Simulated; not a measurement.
Theory: DFT PBE, scalar-relativistic, plane waves, PAW. Settings: cutoff 420 eV, Γ-centred meshes spaced at most about 0.3 Å⁻¹, and about 0.25 Å⁻¹ or finer for metals (2π included), Gaussian smearing. Spin is collinear in cells that carry moments; the others ran without spin or lost their moments.

These are static total energies at zero pressure.

Compare these two cells of Al6CoNi5, each relaxed at this level.

A. (parallel moments up to 0.3 μB) Space group P4/mmm (No. 123), tetragonal, a = 2.885 Å, c = 17.353 Å. Around Al on its first site lie 4 Co at 2.48 Å, 4 Ni at 2.51 Å and 6 Al at 2.82–2.91 Å; Al on its second site has 8 Ni at 2.50–2.51 Å and 6 Al at 2.88–2.91 Å; around Al on its third site lie 8 Ni at 2.50 Å and 6 Al at 2.88–2.91 Å; around Ni on a site of symmetry 4mm lie 8 Al at 2.51 Å, 1 Co at 2.87 Å and 5 Ni at 2.88–2.90 Å; Co is surrounded by 8 Al at 2.48 Å, 2 Ni at 2.87 Å and 4 Co at 2.88 Å; 2 more sites not described.

B. (no moments) Space group P4/mmm (No. 123), tetragonal, a = 4.073 Å, c = 8.707 Å. Al on a site of symmetry 2mm has 2 Co at 2.49 Å, 6 Ni at 2.49–2.51 Å and 6 Al at 2.88–2.92 Å; Al on a site of symmetry mmm has 8 Ni at 2.50–2.51 Å and 6 Al at 2.88–2.92 Å; around Co lie 8 Al at 2.49 Å and 6 Ni at 2.88 Å; Ni on a site of symmetry 4mm is surrounded by 8 Al at 2.50–2.51 Å and 6 Ni at 2.88–2.90 Å; Ni on a site of symmetry 4/mmm has 8 Al at 2.49 Å, 4 Co at 2.88 Å and 2 Ni at 2.90 Å; 1 more site not described.

Task: Which placement of the atoms is lower in energy, and by how much?

Result: A is lower, by 7 meV/atom. The two share one framework of sites and differ in which element sits where. A has space group P4/mmm (No. 123), 12.0 Å³/atom and no gap on its mesh; B has space group P4/mmm (No. 123), 12.0 Å³/atom and no gap. Counting all near atoms (those within 1.25 times the shortest distance at each site; a plus sign parts nearer from farther groups), A and B both have Al 8+6, Co 8+6, Ni 8+6. Their magnetic states differ too, which can make part of the margin. Both come from invented guesses. Shaken at random and relaxed again, A came back. Shaken at random and relaxed again, B came back. Checks on B: no imaginary mode on a 2×2×1 q mesh.

The k mesh leaves some 4 meV/atom of noise in the energy of each metallic cell. Another magnetic order may lie lower.
